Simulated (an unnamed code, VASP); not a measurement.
**Two plane-wave programs on C4N**

```
CELL_PARAMETERS angstrom
3.96888 0.00000 0.00000
0.00000 3.96888 0.00000
0.00000 0.00000 3.96888
ATOMIC_POSITIONS crystal
C 0.00000 0.00000 0.00000
C 0.50000 0.50000 0.00000
C 0.50000 0.00000 0.50000
C 0.00000 0.50000 0.50000
N 0.50000 0.50000 0.50000
```

Change from the starting cell: species swapped into the Ni4N type (Pm-3m, No. 221).

Alike in both runs: task relaxation of cell and atoms; functional PBE; k mesh 4 × 4 × 4; occupations gaussian, width 0.1 eV; no spin polarisation.

|  | VASP | unnamed code |
| --- | --- | --- |
| version | VASP 6.6.1 | unnamed code |
| potentials or method | VASP PAW PBE potentials, release 64 (C, N) | scalar-relativistic, plane waves, PAW |
| plane-wave cutoff (eV) | 600 | 420 |
| valence electrons in the cell | 21 | 21 |

VASP gave:

```
gap on the k mesh at the Fermi level, each at its own relaxed structure (eV) : none
relaxed volume (Å³/atom)                                                     : 7.39
relaxed cell length with the largest relative difference (Å)                 : 3.331
energy change over the relaxation (meV/atom)                                 : -711
```

**Question.** Which values does the unnamed code return?

**Answer.** gap on the k mesh at the Fermi level, each at its own relaxed structure (eV): none; relaxed volume (Å³/atom): 7.39; relaxed cell length with the largest relative difference (Å): 3.331; energy change over the relaxation (meV/atom): -705.

A gap of «none» marks a metal or a gap that the smearing closes.

Caveats: the k mesh is coarse (spacing up to 0.40 Å⁻¹), so the values aren't converged; the volume moved by over 15 % (VASP).

Run times:

- unnamed code: 3.7 s of wall time on 1 thread of an Intel Xeon Platinum 8488C (Sapphire Rapids), started by `dft run input.yaml --threads 1 --pin off --max-ram 2560MiB --backend cpu --events-out ev --progress --plain --runs-dir out`.

Each time is that of a single run on a host shared with other jobs, which can slow it. The unnamed code's time covers its whole relaxation, of 6 steps. The unnamed code was a development build. These times show the scale of the cost.
